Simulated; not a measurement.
Method: DFT PBE, scalar-relativistic, plane waves, PAW. All cells share a 420 eV cutoff and Γ-centred k meshes spaced at most about 0.3 Å⁻¹ (about 0.25 or finer for metals, 2π included). No spin polarisation.

These are static total energies at zero pressure.

Two relaxed structures of Bi3SbO3:

A.

```
Sb Bi O
1.0
     3.73455    0.00000    0.00000
    -1.86727    3.23421    0.00000
     0.00000    0.00000   12.98073
Sb Bi O
1 3 3
Direct
  0.00000 0.00000 0.56551
  0.00000 0.00000 0.88433
  0.66667 0.33333 0.12230
  0.33333 0.66667 0.40878
  0.66667 0.33333 0.81773
  0.00000 0.00000 0.19487
  0.33333 0.66667 0.00647
```

B.

```
Sb Bi O
1.0
     3.92198    0.00000    0.00000
     0.00000    3.92198    0.00000
     0.00000    0.00000    9.59575
Sb Bi O
1 3 3
Direct
  0.00000 0.00000 0.31046
  0.50000 0.50000 0.99090
  0.00000 0.00000 0.72432
  0.50000 0.50000 0.48078
  0.50000 0.00000 0.85898
  0.00000 0.50000 0.85898
  0.00000 0.00000 0.10248
```

Task: Which is lower in energy, and by how much?

Result: B is lower, by 57 meV/atom. A has space group P3m1 (No. 156), 22.4 Å³/atom and no gap on its mesh; B has space group P4mm (No. 99), 21.1 Å³/atom and no gap. The shortest distance is 2.32 Å (Bi–O) in A and 2.00 Å (Sb–O) in B. In A, Sb has 3 Bi at 2.96 Å; around Bi on its first site lie 3 O at 2.32 Å and 3 O at 2.68 Å; O on its first site is surrounded by 3 Bi at 2.32 Å; 4 more sites not described. In B, Sb is surrounded by 1 O at 2.00 Å and 4 Bi at 3.22 Å; around Bi on its first site lie 4 O at 2.33 Å; around O on a site of symmetry 2mm lie 4 Bi at 2.33–2.35 Å, 4 O at 2.77 Å and 2 O at 3.05 Å; 3 more sites not described. Both come from invented guesses. The lowest form computed isn't among them: it has space group Pm (No. 6), 21.9 Å³/atom and lies 58 meV/atom below the best shown.

Weakly bound directions are ill-defined at this level, which has no dispersion term (P3m1, P4mm), and this can change margins and order among such cells. Spin–orbit coupling, which can matter for Bi and Sb, is left out. The zero gap of P4mm may come from the functional, which often closes small gaps. Cells relaxed within their symmetry can be saddle points. Some structure types and database cells were kept out of the candidates from the start, so a known form may be missing.
